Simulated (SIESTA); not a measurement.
CuO:

```
Cu O
1.0
     3.42205    0.00000    0.00000
     0.00000    3.42205    0.00000
     0.00000    0.00000    4.26046
Cu O
2 2
Direct
  0.00000 0.50000 0.00000
  0.50000 0.00000 0.50000
  0.00000 0.00000 0.25000
  0.00000 0.00000 0.75000
```

Measurements of this composition are mostly on another form, of space group No. 15.

| Quantity | Value |
| --- | --- |
| Program | SIESTA 5.4.2 |
| Task | single point |
| Functional | PBE |
| Potentials or basis | PseudoDojo 0.4 standard (PBE files) |
| Basis | DZP (energy shift 0.003 Ry; two zetas on semicore shells) |
| Grid cutoff | 800 Ry |
| Energy shift | 0.003 Ry |
| k mesh | 8 × 8 × 6 |
| Occupations | fermi-dirac, width 0.05 eV |
| Spin | no spin polarisation |

On this cell: pressure -1.3 GPa; largest force under 0.003 eV/Å; band gap on the k mesh none (metal or under the smearing width).

The same run follows on a disturbed copy (atoms moved at random, drawn with an rms of 0.05 Å):

```xyz
4
Lattice="3.4221 0.0000 0.0000 0.0000 3.4221 0.0000 0.0000 0.0000 4.2605" Properties=species:S:1:pos:R:3 pbc="T T T"
Cu    0.0143    1.6883   -0.0750
Cu    1.7290   -0.0318    2.1628
O    -0.0263   -0.0130    1.0794
O    -0.0242   -0.0071    3.1713
```

Task: What does the disturbed cell give?

Result: The energy (extrapolated to zero smearing) moves by +14.4 meV/atom; pressure -0.8 GPa; largest force 0.740 eV/Å; band gap on the k mesh none (metal or under the smearing width).

Forces in eV/Å, atoms in the order of the input:
```
Cu  -0.162  0.151  0.605
Cu  -0.556  0.081 -0.433
O    0.329 -0.100 -0.656
O    0.389 -0.133  0.484
```

Stress tensor (GPa, compression positive):
```
-11.39   0.05   0.25
  0.05 -12.20   0.17
  0.25   0.17  21.22
```

Caveats: short orbitals over semicore shells can move pressures by several GPa; the basis of atomic orbitals isn't converged, which shifts pressures, moduli and gaps; the run has no spin polarisation; semilocal functionals often make such compounds metallic where correlation or magnetic order opens a gap, which also shifts bond lengths.

Of two timed runs behind this (PBE single point; inputs of 4 atoms), the shorter took 40 s of wall time and the longer 45 s, on one thread of Intel Xeon 6975P-C (Granite Rapids). Launch command of the longer: `siesta CuO.fdf > CuO.out 2>&1`. The hosts were shared, so the times are rough.
